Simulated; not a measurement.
Level of theory: DFT PBE, scalar-relativistic, plane waves, PAW. All cells share a 420 eV cutoff and Γ-centred k meshes spaced at most about 0.3 Å⁻¹ (about 0.25 or finer for metals, 2π included). No spin polarisation.

Temperature and zero-point effects are left out.

Question: Order these relaxed structures of Ge₃Te₂S by energy, lowest first, with the energy over the lowest of them.
A. Space group R-3m (No. 166), trigonal, a = 6.765 Å, c = 11.229 Å. Around Ge lie 2 S at 2.70 Å and 2 Te at 2.92 Å; around Te lie 3 Ge at 2.92 Å and 1 Te at 3.14 Å; around S lie 6 Ge at 2.70 Å.
B. Space group P6/mmm (No. 191), hexagonal, a = 5.409 Å, c = 5.762 Å. Ge on a site of symmetry -6m2 is surrounded by 2 Te at 2.88 Å, 3 Ge at 3.12 Å and 3 S at 3.12 Å; around Ge on a site of symmetry 6/mmm lie 2 S at 2.88 Å and 6 Te at 3.12 Å; Te has 2 Ge at 2.88 Å, 3 Te at 3.12 Å and 3 Ge at 3.12 Å; around S lie 2 Ge at 2.88 Å and 6 Ge at 3.12 Å.

Answer: A (0 meV/atom), B (52 meV/atom). Counting Ge or Te atoms around S (for each partner element, those within 1.25 times its shortest distance or 1.15 times the sum of covalent radii, where it is the nearest in units of that sum or under 1.3; the shortest distance is added where it is long for a bond): A has S 6 from 2.7 Å; B has S 8 from 2.9 Å. Both come from invented guesses. The lowest form computed isn't among them: it has space group P-4m2 (No. 115), 26.1 Å³/atom and lies 92 meV/atom below the best shown. Even the lowest of the cells shown lies +0.22 eV/atom against the elements.

Spin–orbit coupling, which can matter for Te, is left out. Cells relaxed within their symmetry can be saddle points. Some types were kept out of the candidates beforehand, so the set may lack a known form.
